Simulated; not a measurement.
This TiO structure is the end of a relaxation. The cell was found from a structure generator's guess, not taken from experiment.

Theory: DFT PBE, scalar-relativistic, plane waves, PAW. Cutoff 420 eV, Γ-centred mesh, Gaussian smearing, no spin polarisation.

```
Ti O
1.0
     3.01279    0.00000    0.00000
    -1.50639    2.60915    0.00000
     0.00000    0.00000    6.06785
Ti O
2 2
Cartesian
  0.0000 1.7394 0.1809
  1.5064 0.8697 3.2149
  0.0000 1.7394 2.0832
  1.5064 0.8697 5.1171
```

Energies over the elements count from the elements' standard structures at the same level (O₂ as a molecule), with no fitted energy shifts.

Q: Find its symmetry and describe it.

A: P6_3mc (No. 186), the wurtzite type. Conventional cell: a = 3.013 Å, c = 6.068 Å. Around Ti lie 1 O at 1.90 Å and 3 O at 2.08 Å; around O lie 1 Ti at 1.90 Å and 3 Ti at 2.08 Å.

Q: How far does it lie from the elements in energy?

A: −2.234 eV/atom. Whether it is stable depends on the other phases of the system, which aren't compared here.

Q: Is it a metal?

A: No, the gap on the 12×12×6 mesh is 0.28 eV.

Q: From what recipe could a structure generator have reached it?

A: One such recipe: close-packed metal layers stacked AB, next cell at A, with sites between them filled layer by layer (P6_3mc, No. 186). Other recipes can lead to the same cell.

The last run used a 12×12×6 mesh (in the run's order of axes) for its 4-atom cell and Gaussian smearing of 0.02 eV. Kohn–Sham gaps at this level usually fall short of measured ones. Small gaps are read on the mesh alone, and bands can cross between its points. A structure relaxed within its symmetry needn't be a true minimum.

Wall-clock times with 4 atoms in the input, where recorded: PBE single point, 18 s; PBE cell relaxation (2 runs), 66 s to 2.3 min each. They ran on one thread of Arm Neoverse N1. Launch command: `dft run input.yaml --threads 1 --pin off --max-ram 2560MiB --backend cpu --events-out ev --progress --plain --runs-dir out`. The times give a sense of scale, and aren't a controlled comparison. The hosts were shared, so the times are rough. The program was a development build.
